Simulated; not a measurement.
Theory: DFT PBE, scalar-relativistic, plane waves, PAW. Cutoff 420 eV, Γ-centred meshes of about 0.25 Å⁻¹ or finer for metals and 0.3 Å⁻¹ for insulators (2π included), Gaussian smearing. No spin polarisation.

Structures of Zn2SnO3, relaxed with PBE:

A.

```cif
data_structure
_symmetry_space_group_name_H-M 'I-4m2'
_symmetry_Int_Tables_number 119
_cell_length_a 3.4108
_cell_length_b 3.4108
_cell_length_c 14.9405
_cell_angle_alpha 90.000
_cell_angle_beta 90.000
_cell_angle_gamma 90.000
_cell_volume 173.81
loop_
_atom_site_label
_atom_site_type_symbol
_atom_site_symmetry_multiplicity
_atom_site_Wyckoff_symbol
_atom_site_fract_x
_atom_site_fract_y
_atom_site_fract_z
_atom_site_occupancy
Zn1 Zn 4 e 0.50000 0.50000 0.17840 1
Sn1 Sn 2 a 0.00000 0.00000 0.00000 1
O1 O 2 c 0.00000 0.50000 0.25000 1
O2 O 4 f 0.50000 0.00000 0.10635 1
```

B.

```cif
data_structure
_symmetry_space_group_name_H-M 'P-3'
_symmetry_Int_Tables_number 147
_cell_length_a 5.5337
_cell_length_b 5.5337
_cell_length_c 6.2865
_cell_angle_alpha 90.000
_cell_angle_beta 90.000
_cell_angle_gamma 120.000
_cell_volume 166.71
loop_
_atom_site_label
_atom_site_type_symbol
_atom_site_symmetry_multiplicity
_atom_site_Wyckoff_symbol
_atom_site_fract_x
_atom_site_fract_y
_atom_site_fract_z
_atom_site_occupancy
Zn1 Zn 1 b 0.00000 0.00000 0.50000 1
Zn2 Zn 2 d 0.66667 0.33333 0.26770 1
Zn3 Zn 1 a 0.00000 0.00000 0.00000 1
Sn1 Sn 2 d 0.33333 0.66667 0.15959 1
O1 O 6 g 0.00329 0.29537 0.28056 1
```

C.

```cif
data_structure
_symmetry_space_group_name_H-M 'Cmc2_1'
_symmetry_Int_Tables_number 36
_cell_length_a 10.3974
_cell_length_b 5.6777
_cell_length_c 5.7629
_cell_angle_alpha 90.000
_cell_angle_beta 90.000
_cell_angle_gamma 90.000
_cell_volume 340.20
loop_
_atom_site_label
_atom_site_type_symbol
_atom_site_symmetry_multiplicity
_atom_site_Wyckoff_symbol
_atom_site_fract_x
_atom_site_fract_y
_atom_site_fract_z
_atom_site_occupancy
Zn1 Zn 8 b 0.17050 0.67683 0.99689 1
Sn1 Sn 4 a 0.00000 0.77815 0.51686 1
O1 O 8 b 0.18665 0.64614 0.34444 1
O2 O 4 a 0.00000 0.14827 0.47349 1
```

With PBE the energies per atom relative to A are: B +95 meV, C −52 meV.

Question: Does r2SCAN, as single points on these cells at 500 eV, keep the order?

Answer: The order stays C < A < B.

| cell | group | coarse PBE screen (meV/atom, to 10) | PBE, fine mesh (meV/atom) | r2SCAN at the PBE cell (meV/atom) | r2SCAN pressure (GPa) | gap PBE (eV) | gap r2SCAN (eV) |
| --- | --- | --- | --- | --- | --- | --- | --- |
| A | I-4m2 | 0 | 0 | 0 | -4.5 | 0.00 | 0.00 |
| B | P-3 | 100 | 95 | 65 | -5.1 | 0.80 | 1.06 |
| C | Cmc2_1 | -50 | -52 | -73 | -4.7 | 1.42 | 1.67 |

Energies count from A, gaps are read on the mesh, and pressure is positive in compression.

Kohn–Sham gaps at this level usually fall short of measured ones. The zero gap of I-4m2 may come from the functional, which often closes small gaps. C has imaginary phonons (to 31i cm⁻¹), so it is a saddle point at this level. A kick in its own cell came back all the same. Other cells relaxed within their symmetry can be saddle points.

Wall time of the runs, where recorded: r2SCAN single point (3 runs, 6 to 12 atoms), 55 s to 1.7 min each on one thread; PBE cell relaxation (3 runs, 6 to 12 atoms), 2.6 to 7.5 min each on one thread; PBE phonon run, 59 min on 3 threads. They ran on Intel Xeon at 2.7 GHz. Launch command of the longest: `dft run input.yaml --threads 3 --pin off --max-ram 7680MiB --backend cpu --events-out ev --progress --plain --runs-dir out`. Each time covers all that its run computed. The hosts were shared, so the times are rough. The program was a development build.
